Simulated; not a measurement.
**Convex hull of Na–Ti**

Theory: DFT PBE, scalar-relativistic, plane waves, PAW. Settings: cutoff 420 eV, Γ-centred meshes spaced at most about 0.3 Å⁻¹, and about 0.25 Å⁻¹ or finer for metals (2π included), Gaussian smearing. No spin polarisation.

Energies over the elements count from the elements' standard structures at the same level, with no fitted energy shifts.

All energies are static (0 K, no zero-point motion).

Database cells and invented structures were relaxed alike (other known phases may be missing); the table has the lowest at each composition. The lowest database cells of Na (-0.001) and Ti (-0.005) lie slightly below the reference, and the hull starts from those values.

| phase | lowest structure | reached from | V (Å³/atom) | ΔE_f (eV/atom) | above hull (eV/atom) | gap on mesh (eV) |
| --- | --- | --- | --- | --- | --- | --- |
| Na3Ti | Pm-3m (No. 221) | Cu3Au (L1_2) type (Pm-3m) | 28.4 | 0.808 | 0.810 | 0.00 |
| Na2Ti | C2/m (No. 12) | a relaxed cell, shaken at random and relaxed again | 27.5 | 0.624 | 0.627 | 0.00 |
| NaTi | Pmm2 (No. 25) | a relaxed cell, shaken at random and relaxed again | 21.7 | 0.600 | 0.604 | 0.00 |
| NaTi2 | P4/nmm (No. 129) | Cu2Sb type (P4/nmm) | 23.5 | 0.693 | 0.697 | 0.00 |
| NaTi3 | I4/mmm (No. 139) | TiAl3 (D0_22) type (I4/mmm) | 18.9 | 0.662 | 0.667 | 0.00 |

No compound lies below the elements; the nearest is NaTi at 0.600 eV/atom.

NaTi in this cell would release 0.60 eV/atom by parting into 50.0 % Na + 50.0 % Ti (shares of atoms). Na2Ti in this cell would release 0.63 eV/atom by parting into 66.7 % Na + 33.3 % Ti (shares of atoms). NaTi3 in this cell would release 0.67 eV/atom by parting into 25.0 % Na + 75.0 % Ti (shares of atoms). Some types were kept out of the candidates beforehand, so the set may lack a known form.
